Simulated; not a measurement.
Theory: DFT PBE, scalar-relativistic, plane waves, PAW. Settings: cutoff 420 eV, Γ-centred meshes spaced at most about 0.3 Å⁻¹, and about 0.25 Å⁻¹ or finer for metals (2π included), Gaussian smearing. No spin polarisation.

All energies are static (0 K, no zero-point motion).

Problem. Order these relaxed structures of Li5Ge2N by energy, lowest first, with the energy over the lowest of them.
A.

```
Li Ge N
1.0
     4.25649   -2.76315    0.00000
     4.25649    2.76315    0.00000
    -4.14027    0.00000    5.30211
Li Ge N
5 2 1
Direct
  0.77487 0.22513 0.00000
  0.37279 0.42015 0.24492
  0.98951 0.62777 0.56781
  0.37223 0.01049 0.43219
  0.57985 0.62721 0.75508
  0.80281 0.88785 0.25536
  0.11215 0.19719 0.74464
  0.23320 0.76680 0.50000
```

B.

```
Li Ge N
1.0
     4.67875    0.00000    0.00000
     0.00000    2.95100    0.00000
    -1.36338    0.00000    8.45044
Li Ge N
5 2 1
Cartesian
  3.4858 0.0000 2.8325
  -0.6369 1.4755 7.8334
  1.1022 1.4755 3.7311
  1.1910 0.0000 6.0560
  3.3875 0.0000 0.3925
  3.4871 1.4755 5.2518
  1.0918 0.0000 1.4863
  -0.1952 1.4755 1.3001
```

Solution. B (0 meV/atom), A (25 meV/atom). Forms: B Pm; A C2. Counting Ge or Li atoms around N (for each partner element, those within 1.25 times its shortest distance or 1.15 times the sum of covalent radii, where it is the nearest in units of that sum or under 1.3): B has N 7; A has N 6. Both come from invented guesses.

The k mesh leaves some 4 meV/atom of noise in the energy of each metallic cell. Cells relaxed within their symmetry can be saddle points. Some types were kept out of the candidates beforehand, so the set may lack a known form.
